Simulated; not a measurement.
Structure: LaN (honeycomb monolayer), at its r2SCAN minimum. In-plane lattice: a = 4.039 Å, b = 4.039 Å, γ = 120.0°; thickness between the outer nuclei 0.01 Å. Around La lie 3 N at 2.33 Å; around N lie 3 La at 2.33 Å.

4 runs of the program on this cell differ in the functional (and in the settings that go with it). Levels are in eV from each run's valence top; v1 is the last filled band, c1 the first empty one.

Run A, mean stress -1.8 N/m (compression positive):
```tsv
point	v2	v1	c1	c2
Γ	-2.74	-1.52	-0.20	1.44
M	-1.86	-0.85	1.61	2.01
K	-2.14	0.00	1.22	1.48
```

Run B, mean stress 0.0 N/m (compression positive):
```tsv
point	v2	v1	c1	c2
Γ	-2.75	-1.52	-0.19	1.25
M	-1.84	-0.86	1.67	2.07
K	-2.13	0.00	1.29	1.58
```

Run C, mean stress +0.1 N/m (compression positive):
```tsv
point	v2	v1	c1	c2
Γ	-2.89	-1.63	-0.02	1.42
M	-1.92	-0.90	1.96	2.36
K	-2.22	0.00	1.50	1.80
```

Run D, mean stress -0.2 N/m (compression positive):
```tsv
point	v2	v1	c1	c2
Γ	-3.07	-1.51	0.47	1.82
M	-2.04	-0.92	2.52	3.24
K	-2.32	0.00	2.11	2.40
```

**Question.** Match the runs to LDA, PBE, r2SCAN, HSE06.

**Answer.** A is LDA, B is PBE, C is r2SCAN, D is HSE06. In order of the gap: LDA none (overlap 0.20), PBE none (overlap 0.19), r2SCAN none (overlap 0.02), HSE06 0.47 eV.

Spin-unpolarised throughout. Whether this structure exists isn't addressed.

Spin-orbit coupling is left out.

The program warns that its thresholds are loose for a hybrid's stress.

Where bands overlap, v1 and c1 are numbered by the electron count and aren't everywhere filled or empty.

Overlapping bands make a metal at that level, for which these meshes are coarse; small forces, stresses and energy differences are uncertain. A small overlap in a semilocal functional can be an artefact that a hybrid or GW lifts.

The meshes of the hybrids are coarse, so their gaps aren't converged to the digits shown.

Wall time of the runs with 2 atoms in the input: LDA single point, 4.4 s on 2 threads; PBE relaxation, 4.9 s on one NVIDIA H100 GPU, with 2 threads; r2SCAN relaxation, 6 s on one NVIDIA H100 GPU, with 2 threads; PBE band structure, 6.1 s on 2 threads; r2SCAN single point, 13 s on 2 threads; HSE06 single point, 20 s on one NVIDIA H100 GPU, with 2 threads. They ran on 2 threads of AMD EPYC 7R13 (Zen 3), plus one NVIDIA H100 GPU for 3 of the runs. This isn't a like-for-like benchmark. The hosts were shared, so the times are rough. The program was a development build.
